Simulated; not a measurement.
This run works on a generated trial structure, not on a known crystal.

Input and command of a plane-wave DFT calculation:

```yaml
crystal:
  lattice:
    - [3.740400781, 0.0, 0.0]
    - [-3.740400781, 6.4747635943, -0.0010359337]
    - [0.0, -0.0009530152, 5.963824309]
  atoms:
    - { symbol: Gd, position: [0.3334174816, 0.3334174816, 0.2489280848], spin: 7.45 }
    - { symbol: Gd, position: [0.6665825184, 0.1665825184, 0.7510719152], spin: 7.45 }
    - { symbol: O, position: [0.3332169242, 0.3332169242, 0.6451969263] }
    - { symbol: O, position: [0.6667830758, 0.1667830758, 0.3548030737] }
    - { symbol: O, position: [0.0, 1.0, 0.0] }
    - { symbol: Gd, position: [0.3334174816, 0.8334174816, 0.2489280848], spin: -7.45 }
    - { symbol: Gd, position: [0.6665825184, 0.6665825184, 0.7510719152], spin: -7.45 }
    - { symbol: O, position: [0.3332169242, 0.8332169242, 0.6451969263] }
    - { symbol: O, position: [0.6667830758, 0.6667830758, 0.3548030737] }
    - { symbol: O, position: [0.0, 0.5, 0.0] }
basis:
  ecutwfc: 420
kpoints:
  mp_grid: { grid: [6, 3, 4] }
  band_path:
    path:
      - [[0.0, 0.0, 0.0], [-0.6668624, 0.6668624, 0.0]]
      - [[-0.3331376, 1.3331376, 0.0], [0.0, 1.0, 0.0], [0.0, 0.0, 0.0], [0.0, 1.0, -0.5], [-0.33319553, 1.33319553, -0.5]]
      - [[-0.66680447, 0.66680447, -0.5], [0.0, 0.0, -0.5], [0.0, 0.0, 0.0]]
      - [[-0.5, 1.0, -0.5], [0.0, 0.0, 0.0], [-0.5, 1.0, 0.0]]
    npoints: 14
hamiltonian:
  xc: pbesol
scf:
  occupations: { method: gaussian, width: 0.02 }
  n_extra_bands: 25
output:
  forces: true
  stress: true
  eigenvalues: true
  populations: true
  dos: { projected: true, de: 0.02, nscf_kmesh: { grid: [9, 5, 6] } }
  bader: true
  write_density: true
  write_potential: true
  elf: true
  volumetric_format: npy
magnetization:
  spin_polarized: true
```

```bash
dft run input.yaml --threads 1 --pin off --max-ram 2560MiB --backend cpu --events-out ev --progress --plain --runs-dir out
```

Processor: Intel(R) Xeon(R) Processor @ 2.50GHz (Skylake/Cascade Lake), 1 thread, on a host shared with other jobs.

Question: Estimate time, memory and problem size.

Answer: About 8.1 min, peak memory 1.5 GiB. It solves 79 bands at 28 k points (after reduction by symmetry) with about 2823 plane waves, in 12 SCF iterations.
